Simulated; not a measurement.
**Na2BrF (ordering on rocksalt) under strain**

An ordered 4-atom cell of Na2BrF on the rocksalt lattice (P4/mmm), relaxed with r2SCAN. The symmetry is P4/mmm (No. 123, tetragonal); a = 3.889 Å, c = 5.431 Å in the conventional setting, 20.53 Å³ an atom. F has 6 Na at 2.72–2.75 Å; Na has 2 F at 2.72 Å and 4 Br at 2.75 Å; Br has 6 Na at 2.72–2.75 Å; Na has 2 Br at 2.72 Å and 4 F at 2.75 Å.

The axes x, y and z are those of this cell:
```
CELL_PARAMETERS angstrom
3.88869 0.00000 0.00000
0.00000 3.88869 0.00000
0.00000 0.00000 5.43057
ATOMIC_POSITIONS crystal
F 0.00000 0.00000 0.00000
Na 0.00000 0.00000 0.50000
Br 0.50000 0.50000 0.50000
Na 0.50000 0.50000 0.00000
```

Unstrained: The PBE gap is direct at Γ: 4.625 eV. r2SCAN gives a direct gap of 5.386 eV at Γ. With HSE06 the gap is 6.079 eV and direct, at Γ. Meshes: PBE 6×6×6, r2SCAN 6×6×6, HSE06 4×4×4. Strains are changes of length per length. After each strain the atoms were relaxed again with r2SCAN within the symmetry that the strain leaves, so tilts or polar shifts that break it weren't tested; points keep the names that they have in the unstrained zone. Simulation only: spin-unpolarised, and no claim that this is the phase found in nature.

Changes of the least gap in eV (an overlap counts as a negative gap):
```csv
strain,volume change (%),space group,PBE,r2SCAN,HSE06,"energy rise, r2SCAN (meV/atom)"
"epitaxial -1.65 % in the xy plane, free normal strain +0.58 %",-2.7,P4/mmm,+0.079,+0.073,–,2.7
```

Epitaxial -1.65 % in the xy plane, free normal strain +0.58 %. r2SCAN: the gap goes from 5.386 to 5.459 eV (+0.073 eV). Stress change with r2SCAN, compression positive: xx +1.29, yy +1.29, zz -0.01 GPa.

The runs are scalar-relativistic, without spin-orbit coupling.

The meshes of the hybrids are coarse, so their gaps aren't converged to the digits shown.

Wall times with 4 atoms in the input: PBE band structure, 1.1 s on 2 threads; r2SCAN relaxation, 4.1 s on 2 threads; PBE relaxation, 5.1 s on 2 threads; r2SCAN single point (2 runs), 1.6 to 14 s each on 2 to 4 threads; PBE single point, 8.3 s on 4 threads; HSE06 single point, 14 s on 2 threads. The processor wasn't recorded. Launch command of the longest: `dft run input.yaml --threads 4 --pin off --max-ram 3686MiB --backend cpu --events-out ev --progress --plain --runs-dir out`. The times give a sense of scale, and aren't a controlled comparison. The program was a development build.
